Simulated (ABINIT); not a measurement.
The system is TePt.

```
CELL_PARAMETERS angstrom
0.00000 2.87303 2.87303
2.87303 0.00000 2.87303
2.87303 2.87303 0.00000
ATOMIC_POSITIONS crystal
Te 0.75000 0.75000 0.75000
Pt 0.00000 0.00000 0.00000
```

The cell was built by a generator and needn't be a form met in nature.

| Quantity | Value |
| --- | --- |
| Program | ABINIT 10.8.3 (patched build) |
| Task | single point |
| Functional | PBE |
| Potentials or basis | JTH PAW PBE v2.0 |
| Cutoff | 435 eV |
| k mesh | 8 × 8 × 8 |
| Occupations | fermi-dirac, width 0.05 eV |
| Spin | no spin polarisation |

On this cell: pressure 21.6 GPa; largest force zero by symmetry; band gap on the k mesh none (metal or under the smearing width).

The same run follows on a disturbed copy (atoms moved at random, drawn with an rms of 0.05 Å):

```
Te Pt
1.0
     0.00000    2.87303    2.87303
     2.87303    0.00000    2.87303
     2.87303    2.87303    0.00000
Te Pt
1 1
Cartesian
  4.2654 4.2676 4.2908
  0.0122 -0.0068 -0.0351
```

Task: What changes?

Result: The energy (extrapolated to zero smearing) moves by +18.8 meV/atom; pressure 22.0 GPa; largest force 1.144 eV/Å; band gap on the k mesh none (metal or under the smearing width).

Forces on the atoms (eV/Å):
```
Te   0.907  0.597 -0.362
Pt  -0.907 -0.597  0.362
```

Stress tensor (GPa, compression positive):
```
21.87  1.72 -3.18
 1.72 22.03 -4.97
-3.18 -4.97 22.12
```

Caveats: the atomic spheres overlap; so large a pressure means that the cell lies far from this level's equilibrium, or that cutoff or potentials fall short (some runs).

Timing: of two timed runs behind this (PBE single point; inputs of 2 atoms), the shorter took 21 s of wall time and the longer 2.4 min, on one thread of Arm Neoverse V1. Launch command: `abinit run.abi > log 2>&1`. The hosts were shared, so the times are rough.
